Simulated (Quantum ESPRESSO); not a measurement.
Runs of Quantum ESPRESSO 7.5 on W2C. It takes space group Fd-3m (No. 227, cubic). Conventional cell: a = 7.212 Å, b = 7.212 Å, c = 7.212 Å, α = 90.00°, β = 90.00°, γ = 90.00°. W (site symmetry -3m) has 6 W at 2.55 Å as nearest neighbours. C (site symmetry -43m) has 12 W at 2.99 Å and 4 C at 3.12 Å as nearest neighbours. The cell was built by a generator and needn't be a form met in nature.

```tsv
task	level	potentials or basis	k mesh	cutoff (eV)	smearing	form of the LDA correlation	dos occupations	startingwfc	mixing mode	other keys	gap on the mesh (eV)	pressure (GPa)
projected density of states	LDA	SPMS 1.0 PBE	7 × 7 × 7	952	cold 0.05 eV	PZ81	tetrahedra_opt	-	-	-	none	-
single point	PBE	SSSP 1.3 efficiency PBE	7 × 7 × 7	748	fermi-dirac 0.05 eV	-	-	-	-	-	none	6.5
single point	PBE	GBRV 1.5 PBEsol	7 × 7 × 7	612	fermi-dirac 0.1 eV	-	-	-	-	-	none	4.9
single point	RPBE+D3	PseudoDojo 0.4.1 SR LDA standard	7 × 7 × 7	1116	fermi-dirac 0.1 eV	-	-	atomic	TF	startingwfc = atomic; mixing_mode = TF	none	(a)
```

Alike in all rows: no spin polarisation; cell as given.

**Question.** Fill in the values left out.

**Answer.** (a) 5.4.

Caveats: the potentials were made for another functional, which shifts forces and pressure (some runs); pairwise dispersion overbinds metals, which lowers pressure and volume (some runs).

A k mesh can miss the band edges, and the runs leave out spin-orbit coupling on W.

A gap of «none» marks a metal or a gap under the smearing width.

Time and hardware: 4 timed runs behind this (inputs of 6 atoms) took 74 s to 5.5 min of wall time each, on one thread of Intel Xeon Platinum 8488C (Sapphire Rapids). For example: PBE single point (2 runs), 74 s to 1.7 min each; RPBE+D3 single point, 2 min. Each time covers all that its run computed. The hosts were shared, so the times are rough.
